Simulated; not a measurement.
# BaTiS2, relaxation

The input file (plane waves):

```yaml
crystal:
  lattice:
    - [3.57460971, 5.8032527, 0.0]
    - [3.57460971, -5.8032527, 0.0]
    - [2.016465, 0.0, -4.99092521]
  atoms:
    - { symbol: Ti, position: [0.0, 0.0, 0.75] }
    - { symbol: Ti, position: [0.0, 0.0, 0.25] }
    - { symbol: Ba, position: [0.355, 0.645, 0.75] }
    - { symbol: Ba, position: [0.645, 0.355, 0.25] }
    - { symbol: S, position: [0.312, 0.106, 0.9] }
    - { symbol: S, position: [0.894, 0.688, 0.6] }
    - { symbol: S, position: [0.688, 0.894, 0.1] }
    - { symbol: S, position: [0.106, 0.312, 0.4] }
  symmetry: { tolerance: 0.0003 }
kpoints:
  mp_grid: { grid: [4, 4, 4], shift: [0, 0, 0] }
magnetization:
  spin_polarized: false
scf:
  occupations: { method: fermi_dirac }
  lower_state_search: "off"
hamiltonian:
  pseudopotentials: { kind: paw }
  xc: r2scan
basis:
  ecutwfc: 500
  fft_grid_basis: typed
relax:
  max_steps: 80
  cell: { p_target: 0.0 }
output:
  forces: true
  stress: true
  eigenvalues: true
  bader: true
  populations: true
  elf: true
  write_potential: true
  volumetric_format: npy
  dos:
    e_range: [-12, 8]
    de: 0.05
    projected: { site_lists: { Ba: [Ba], S: [S], Ti: [Ti] } }
  write_density: true
checkpoint:
  read: saved_state
```

The command:

```bash
dft run input.yaml --threads 2 --pin off --max-ram 3584MiB --backend cpu --events-out ev --progress --plain --runs-dir out
```

Origin of the cell: a known structure type with other elements, at an estimated volume, so it need not be a known compound.

The smearing width isn't typed, so it takes its default of 0.1 eV.

The saved state is a converged single point of the same cell.

Steps («new basis» is an SCF on plane waves selected anew at the same cell):

| step | ΔF (meV/atom) | max force component (eV/Å) | P (GPa) | volume (Å³) | SCF iterations | step was |
| --- | --- | --- | --- | --- | --- | --- |
| 1 | 0.0 | 1.142 | 3.97 | 207.07 | 7 | accepted |
| 2 | -61.1 | 0.279 | 1.38 | 200.53 | 8 | accepted |
| 3 | -77.0 | 0.131 | 0.15 | 202.84 | 8 | accepted |
| 4 | -81.6 | 0.067 | -0.08 | 203.90 | 7 | accepted |
| 5 | -82.3 | 0.057 | 0.05 | 203.63 | 7 | accepted |
| 6 | -82.4 | 0.002 | -0.01 | 203.76 | 6 | accepted |
| 7 | -82.3 | 0.003 | -0.02 | 203.76 | 7 | new basis |

The starting structure.

Space group C2/c (No. 15); the run's cell has a = 6.816 Å, b = 6.816 Å, c = 5.383 Å, α = 78.67°, β = 78.67°, γ = 116.74°. Shortest distances: S–Ti 2.26 Å, Ti–Ti 2.69 Å, Ba–S 3.32 Å.

The relaxed structure.

Space group C2/c (No. 15); the run's cell has a = 6.590 Å, b = 6.590 Å, c = 5.544 Å, α = 77.67°, β = 77.67°, γ = 113.30°. Shortest distances: S–Ti 2.36 Å, Ti–Ti 2.79 Å, Ba–S 3.21 Å, S–S 3.58 Å.

```xyz
8
Lattice="3.6227 5.5047 -0.0388 3.6227 -5.5047 -0.0388 2.0978 0.0000 -5.1313" Properties=species:S:1:pos:R:3 pbc="T T T"
Ti    1.5734   -0.1712   -3.8484
Ti    0.5245    0.1712   -1.2828
Ba    5.1961   -1.6278   -3.8873
Ba    4.1472    1.6278   -1.3217
S     3.4093    1.2024   -4.4129
S     6.9828    1.2024   -3.3616
S     5.9339   -1.2024   -0.7960
S     2.3604   -1.2024   -1.8473
```

```
Free energy lowered by                                                                 : 82.3 meV/atom
Volume change                                                                          : -1.60 %
Final pressure                                                                         : -0.02 GPa
Relaxation steps listed                                                                : 7
Formation energy (elements under the same functional, gases as molecules, uncorrected) : -1.799 eV/atom
```

Caveats: no moments, though an odd count or open d shells may carry them; the k mesh is coarse if the cell is a metal; the relaxation held the start's symmetry, so the end may be a saddle point.

Time: 190 s of wall time on 2 CPU thread(s) of a shared host, from a saved density.
